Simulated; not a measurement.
Input

```yaml
crystal:
  lattice:
    - [3.2010539785, 0.0, 0.0]
    - [0.0, 3.2010539785, 0.0]
    - [0.0, 0.0, 3.2010539785]
  atoms:
    - { symbol: "Y", position: [0.0, 0.0, 0.0], spin: 0.594 }
hamiltonian:
  xc: r2scan
  pseudopotentials:
    kind: paw
    paw:
      "Y": "pseudopotentials/Y.paw"
basis:
  ecutwfc: 500
  fft_grid_basis: typed
kpoints:
  mp_grid: { grid: [16, 16, 16], shift: [0, 0, 0] }
magnetization:
  spin_polarized: true
scf:
  occupations: { method: fermi_dirac, width: 0.05 }
output:
  stress: true
```

Output

```
Engine: dft, x86_64-unknown-linux-gnu
Pseudopotentials: kind: paw
Pseudopotential: Y, paw, valence charge 11, recommended cutoff 500 eV (meta_gga) 
Functional definition: r2SCAN
  parameter k0 = 0.174
  parameter k1 = 0.065
  parameter a1 = 4.9479
  exchange = r2scan_x(k0 = k0, k1 = k1, a1 = a1)
  correlation = r2scan_c
Crystal: 1 atoms, lattice volume = 32.800 Å³
Basis set: ecut = 500 eV, 847 PW (Γ), exchange–correlation on 96×96×96 points (64 copies of the dense FFT grid, shifted against one another)
Bands: 10, of which v1, the nominal top of the filled ones, is band 6 counted from 1 (5 counted from 0)
Symmetry: 48 space group operations
Space group: Pm-3m (ITA 221), of the structure as read, at distance tolerance 3.2e-5 Å
Magnetic group: BNS 221.92 (UNI 1594), of the structure as read, at distance tolerance 3.2e-5 Å
k-points: 165 of 4096
Non-local potential: Y, projectors of the file, l = 0: 3, l = 1: 2, l = 2: 2, l = 3: 1
PAW form: soft (Blöchl's): semilocal exchange-correlation on the pseudo side does not see the compensation charge
PAW frozen core: Y, regenerated for the run's functional (the file was generated under x = pbe(κ = 0.804, μ = 0.2195149727645171), c = pbe(β = 0.06672455060314922))
PAW one-centre angular grid: Y, 590 points (default); XC on 160 Gauss nodes
Initial density: superposition of atomic densities (chi_scale 0.1, normalization cell)
Starting moments: Σ|m| = 0.594 μB on 1 of 1 site
Initial wavefunctions: pseudopotential atomic-orbital guess
Functional: x = r2scan, c = r2scan; τ floored in thin density (d = 2e-4 eV/Å³)
iter 1 solved again at ethr=1.08e-3 eV; its pass at ethr=3.10e-3 eV (dr2=1.19e-1 eV) is discarded
SCF iter   1: F=—  HF=-3858.766123 eV  |F-HF|=—  |Δ(HF+E_count)|=         —  Δρ=9.98e-3 (↑9.98e-3 ↓7.72e-3)  dr2=1.33e-1  dr2_τ=1.06e-3  dr2_m=5.92e-3  M=0.553 μB ∫|m|=0.553 μB  β_m=1.00  ethr=1.08e-3  ⟨swp⟩=2.0  Hψ=26491  notcnv=0
Mixer restart at iter 1: flushing history
SCF iter   2: F=—  HF=-3858.878191 eV  |F-HF|=—  |Δ(HF+E_count)|=         —  Δρ=7.35e-3 (↑5.48e-3 ↓7.35e-3)  dr2=7.48e-2  dr2_τ=2.39e-4  dr2_m=2.26e-3  M=0.645 μB ∫|m|=0.647 μB  β_m=1.00  ethr=1.08e-3  ⟨swp⟩=2.4  Hψ=5637  notcnv=0
Mixer restart at iter 2: flushing history
SCF iter   3: F=—  HF=-3858.892109 eV  |F-HF|=—  |Δ(HF+E_count)|=   1.39e-2  Δρ=4.60e-3 (↑3.87e-3 ↓4.60e-3)  dr2=1.83e-2  dr2_τ=2.87e-4  dr2_m=1.96e-3  M=0.756 μB ∫|m|=0.761 μB  β_m=1.00  ethr=6.80e-4  ⟨swp⟩=2.5  Hψ=5906  notcnv=0  κ⁻¹=1.0e0(r=1)
SCF iter   4: F=—  HF=-3858.922650 eV  |F-HF|=—  |Δ(HF+E_count)|=   3.05e-2  Δρ=2.47e-3 (↑2.47e-3 ↓1.82e-3)  dr2=2.44e-3  dr2_τ=4.38e-5  dr2_m=2.16e-4  M=0.894 μB ∫|m|=0.900 μB  β_m=1.00  ethr=1.66e-4  ⟨swp⟩=2.1  Hψ=6545  notcnv=0  κ⁻¹=1.8e-2(r=2)
SCF iter   5: F=—  HF=-3858.929040 eV  |F-HF|=—  |Δ(HF+E_count)|=   6.39e-3  Δρ=1.54e-3 (↑1.54e-3 ↓1.24e-3)  dr2=9.72e-4  dr2_τ=1.13e-5  dr2_m=3.27e-5  M=0.905 μB ∫|m|=0.910 μB  β_m=1.00  ethr=2.22e-5  ⟨swp⟩=2.2  Hψ=5186  notcnv=0  κ⁻¹=3.4e-3(r=3)
SCF iter   6: F=—  HF=-3858.933051 eV  |F-HF|=—  |Δ(HF+E_count)|=   4.01e-3  Δρ=7.37e-4 (↑4.80e-4 ↓7.37e-4)  dr2=1.46e-4  dr2_τ=6.44e-6  dr2_m=7.73e-5  M=0.921 μB ∫|m|=0.927 μB  β_m=1.00  ethr=8.84e-6  ⟨swp⟩=2.0  Hψ=6420  notcnv=0  κ⁻¹=3.8e-4(r=4)
SCF iter   7: F=—  HF=-3858.933531 eV  |F-HF|=—  |Δ(HF+E_count)|=   4.80e-4  Δρ=2.10e-4 (↑2.10e-4 ↓1.75e-4)  dr2=2.37e-5  dr2_τ=7.34e-7  dr2_m=5.00e-6  M=0.908 μB ∫|m|=0.913 μB  β_m=1.00  ethr=1.33e-6  ⟨swp⟩=2.1  Hψ=5008  notcnv=0  κ⁻¹=3.6e-4(r=5)
SCF iter   8: F=—  HF=-3858.933548 eV  |F-HF|=—  |Δ(HF+E_count)|=   1.68e-5  Δρ=1.72e-4 (↑1.70e-4 ↓1.72e-4)  dr2=1.46e-6  dr2_τ=7.37e-7  dr2_m=8.09e-6  M=0.906 μB ∫|m|=0.911 μB  β_m=1.00  ethr=2.15e-7  ⟨swp⟩=2.4  Hψ=5101  notcnv=0  κ⁻¹=3.1e-5(r=6)
SCF iter   9: F=—  HF=-3858.933584 eV  |F-HF|=—  |Δ(HF+E_count)|=   3.57e-5  Δρ=4.94e-5 (↑4.94e-5 ↓3.73e-5)  dr2=8.08e-7  dr2_τ=2.48e-8  dr2_m=2.14e-7  M=0.910 μB ∫|m|=0.915 μB  β_m=1.00  ethr=1.32e-8  ⟨swp⟩=2.4  Hψ=5495  notcnv=0  κ⁻¹=4.3e-6(r=7)
SCF iter  10: F=—  HF=-3858.933588 eV  |F-HF|=—  |Δ(HF+E_count)|=   3.88e-6  Δρ=2.27e-5 (↑2.27e-5 ↓2.27e-5)  dr2=1.03e-7  dr2_τ=1.06e-8  dr2_m=9.92e-8  M=0.910 μB ∫|m|=0.915 μB  β_m=1.00  ethr=7.35e-9  ⟨swp⟩=2.1  Hψ=5087  notcnv=0  κ⁻¹=9.4e-7(r=8)
SCF iter  11: F=—  HF=-3858.933589 eV  |F-HF|=—  |Δ(HF+E_count)|=   1.48e-6  Δρ=7.85e-6 (↑7.35e-6 ↓7.85e-6)  dr2=1.79e-8  dr2_τ=1.30e-9  dr2_m=7.21e-9  M=0.911 μB ∫|m|=0.916 μB  β_m=1.00  ethr=9.40e-10  ⟨swp⟩=3.0  Hψ=5758  notcnv=0  κ⁻¹=2.0e-7(r=8)
SCF iter  12: F=—  HF=-3858.933589 eV  |F-HF|=—  |Δ(HF+E_count)|=   2.88e-8  Δρ=3.06e-6 (↑2.78e-6 ↓3.06e-6)  dr2=2.96e-9  dr2_τ=2.60e-10  dr2_m=2.70e-10  M=0.911 μB ∫|m|=0.916 μB  β_m=1.00  ethr=1.63e-10  ⟨swp⟩=2.0  Hψ=5025  notcnv=0  κ⁻¹=1.2e-6(r=8)
SCF iter  13: F=-3858.933589 eV  HF=-3858.933589 eV  |F-HF|=6.26e-10  |Δ(HF+E_count)|=   8.73e-9  Δρ=8.12e-7 (↑8.12e-7 ↓6.84e-7)  dr2=1.58e-10  dr2_τ=9.55e-12  dr2_m=5.40e-11  M=0.911 μB ∫|m|=0.916 μB  ethr=2.69e-11  ⟨swp⟩=1.3  Hψ=9884  notcnv=0
SCF 1 converged in 13 iterations: F = -3858.933589 eV  dr2 = 1.58e-10
this state was not tested for a lower state beside it, because the mixer in use, unlike msr1, does not test its closes by its own steps (another_mixer; see scf.mixing.algorithm and scf.lower_state_search)
SCF converged after 13 iterations
Magnetization: 0.9109 μB (5.9555 up, 5.0445 down)
Absolute magnetization: 0.9158 μB (∫|ρ↑−ρ↓|, with the PAW one-centre terms)
Spin contamination: 0.0055 ħ² per cell (⟨S²⟩ above its minimum at these occupations)
Per-site moments (μB) at R_I (Å): [(0.5730170232373835, 1.32043476613125)]
Free energy (F): -3858.933589 eV
Harris-Foulkes:  -3858.933589 eV  (|F-HF|=6.26e-10)
Internal energy: -3858.924200 eV  (E = F + TS)
E sigma→0 (E₀):  -3858.928895 eV
Entropy (-TS):   -0.009389 eV (-9.389 meV/atom)
Fermi energy:    9.377276 eV
--- Per-component energies (eV) ---
  E_band       = -131.076252
  E_kinetic    = 306.268442
  E_local      = -639.122787  (includes V_loc(G=0)·N_el)
  E_nonlocal   = 50.497653
  E_hartree    = 205.498452
  E_xc         = -167.832879
  E_vxc        = -222.153699  (∫ρ·V_xc dr)
  E_paw        = -2841.898241  (= ΣΔE_a)
  E_vpaw       = -49.909964  (= ΣTr[D̂ρ^β])
  E_aug_tail   = 0.000003  (compensation charges beyond the density's cutoff)
  E_vtau       = 12.347148  (kinetic-family band-sum trace: ∫τ·v_τ [+ j·A + Jᵃ·Aᵃ] dr)
  E_ewald      = -772.180889
  E_core_change = -0.153953  (= ΣΔE_core)
  E_smearing   = -0.009389  (= −TS)
  E_closure    = 0.000000  (closes the sum)
  Σ components = -3858.933589   (vs F -3858.933589, Δ=0.00e0)
--- Stress (GPa, compression-positive) ---
        2.271206       0.000000       0.000000
        0.000000       2.271206       0.000000
        0.000000       0.000000       2.271206
  P = ⅓ Tr σ = 2.2712 GPa (22.712 kbar)
```

Timing: a run of the r2SCAN equation of state behind this took 2.1 s on 2 threads of AMD EPYC 9R45 (Zen 5), with a peak memory of 0.4 GiB. Command: `dft run input.yaml --threads 2 --pin off --max-ram 6144MiB --backend cpu --events-out ev --progress --plain --runs-dir out`. The host was shared, so the time is rough. The program was a development build.
